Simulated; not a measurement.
A crystal relaxed with r2SCAN in a plane-wave code has space group P3m1 (No. 156) and a = 3.700 Å, c = 10.944 Å.

| atom | site | x | y | z |
| --- | --- | --- | --- | --- |
| Al | 1b | 0.3333 | 0.6667 | 0.0053 |
| Y | 1b | 0.3333 | 0.6667 | 0.4896 |
| Y | 1c | 0.6667 | 0.3333 | 0.2207 |
| Y | 1c | 0.6667 | 0.3333 | 0.7592 |
| Xx | 1b | 0.3333 | 0.6667 | 0.1730 |
| Xx | 1b | 0.3333 | 0.6667 | 0.6998 |
| Xx | 1c | 0.6667 | 0.3333 | 0.4321 |
| Xx | 1c | 0.6667 | 0.3333 | 0.9703 |

The r2SCAN gap is indirect, 2.01 eV (L to Γ), below the direct gap of 2.59 eV at Γ. HSE06 gives an indirect gap of 2.63 eV, from L to Γ; the least direct gap is 3.22 eV at Γ. The PBE gap is indirect, 1.63 eV (L to Γ), below the direct gap of 2.18 eV at Γ. Meshes: r2SCAN 12×12×2, HSE06 6×6×2, PBE 12×12×2. r2SCAN's ε∞ is 5.8 along x and y, 5.7 along z.

Task: Which element is Xx?
A. As
B. P
C. Bi
D. N

Result: D. Xx is N: an ordered 8-atom cell of Y3AlN4 on the wurtzite lattice (P3m1). Al is surrounded by 4 N at 1.84–2.17 Å; Y is surrounded by 4 N at 2.23–2.30 Å; Y is surrounded by 5 N at 2.20–2.74 Å; Y is surrounded by 4 N at 2.23–2.31 Å; N is surrounded by 1 Al at 1.84 Å and 3 Y at 2.20 Å; N is surrounded by 4 Y at 2.23–2.30 Å; N is surrounded by 4 Y at 2.23–2.31 Å; N is surrounded by 3 Al at 2.17 Å and 2 Y at 2.31–2.74 Å.

Values at 0 K without nuclear motion; spin polarisation is off, and the phase may be a hypothetical one.

The meshes of the hybrids are coarse, so their gaps aren't converged to the digits shown.

Run times: 7 timed runs behind this (inputs of 8 atoms) took 10 s to 3.5 min of wall time each (median 56 s), on 4 threads of Arm Neoverse V1. Among them: PBE band structure, 10 s; r2SCAN single point, 12 s; r2SCAN relaxation, 47 s; PBE relaxation, 56 s; HSE06 single point, 1.8 min. This isn't a like-for-like benchmark. The hosts were shared, and the program was a development build.
